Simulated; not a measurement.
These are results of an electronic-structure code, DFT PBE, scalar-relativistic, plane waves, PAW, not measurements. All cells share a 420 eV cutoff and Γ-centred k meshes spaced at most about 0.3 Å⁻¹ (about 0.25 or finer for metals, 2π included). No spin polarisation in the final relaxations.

Each of these unrelaxed guesses is relaxed in cell and atoms within its symmetry. A guess keeps its type if space group and coordination stay and the shape of the cell changes little (axis ratios within about 15 %, angles within 6°); the volume may change.

1. In2Se3

```
In Se
1.0
     3.88986    0.00000    0.00000
     0.00000    5.38705    0.00000
     0.00000    0.00000    6.58542
In Se
2 3
Direct
  0.50000 0.00000 0.50000
  0.00000 0.00000 0.50000
  0.50000 0.00000 0.20185
  0.50000 0.00000 0.79815
  0.00000 0.00000 0.00000
```

2. BeTe

```
Be Te
1.0
     4.38421    0.00000    0.00000
     0.00000    4.38421    0.00000
     0.00000    0.00000    4.33975
Be Te
2 2
Direct
  0.00000 0.00000 0.50000
  0.50000 0.50000 0.50000
  0.50000 0.00000 0.89714
  0.00000 0.50000 0.10286
```

3. ZnCd2Te3

```
Zn Cd Te
1.0
     4.28035    0.00000    0.00000
    -2.14017    3.70689    0.00000
     0.00000    0.00000   10.48466
Zn Cd Te
1 2 3
Direct
  0.00000 0.00000 0.00000
  0.33333 0.66667 0.66667
  0.66667 0.33333 0.33333
  0.33333 0.66667 0.91667
  0.66667 0.33333 0.58333
  0.00000 0.00000 0.25000
```

Problem. Which keep their type?

Solution. Guess 3 keeps its type.

```json
{"guess": "1", "kept": "no", "start group": "Pmmm", "end group": "Pmmm", "V start (Å³/atom)": "27.6", "V end": "28.1", "b/a and c/a, end over start": "1.51, 1.73", "nearest neighbours start": "In 2/4, Se 1/4", "nearest neighbours end": "In 4/6, Se 2/4"}
{"guess": "2", "kept": "no", "start group": "P4/nmm", "end group": "P4/nmm", "V start (Å³/atom)": "20.9", "V end": "28.4", "b/a and c/a, end over start": "1.00, 1.92", "nearest neighbours start": "Be 8, Te 4", "nearest neighbours end": "Be 8, Te 4"}
{"guess": "3", "kept": "yes", "start group": "P3m1", "end group": "P3m1", "V start (Å³/atom)": "27.7", "V end": "34.0", "b/a and c/a, end over start": "1.00, 1.01", "nearest neighbours start": "Cd 4, Te 4, Zn 4", "nearest neighbours end": "Cd 4, Te 4, Zn 4"}
```

Neighbours count within 15 % of an atom's shortest distance; end groups are read at 0.02 Å (0.05 Å in metals).

No dispersion correction is applied, so the spacing and binding between layers, chains or molecules are poorly described (BeTe P4/nmm). These runs have no spin–orbit coupling, which can matter for Te. A magnetic state wasn't ruled out in cells without spin, among them In2Se3 Pmmm. Cells relaxed within their symmetry can be saddle points.

In counts of neighbours, a slash parts the counts of unlike sites.

Run times: 3 of the runs behind this (PBE cell relaxation; inputs of 4 to 6 atoms) took 57 s to 10 min of wall time each, on one thread of various AMD EPYC, Arm Neoverse and Intel Xeon processors. Launch command: `dft run input.yaml --threads 1 --pin off --max-ram 2560MiB --backend cpu --events-out ev --progress --plain --runs-dir out`. The hosts were shared, so the times are rough. The program was a development build.
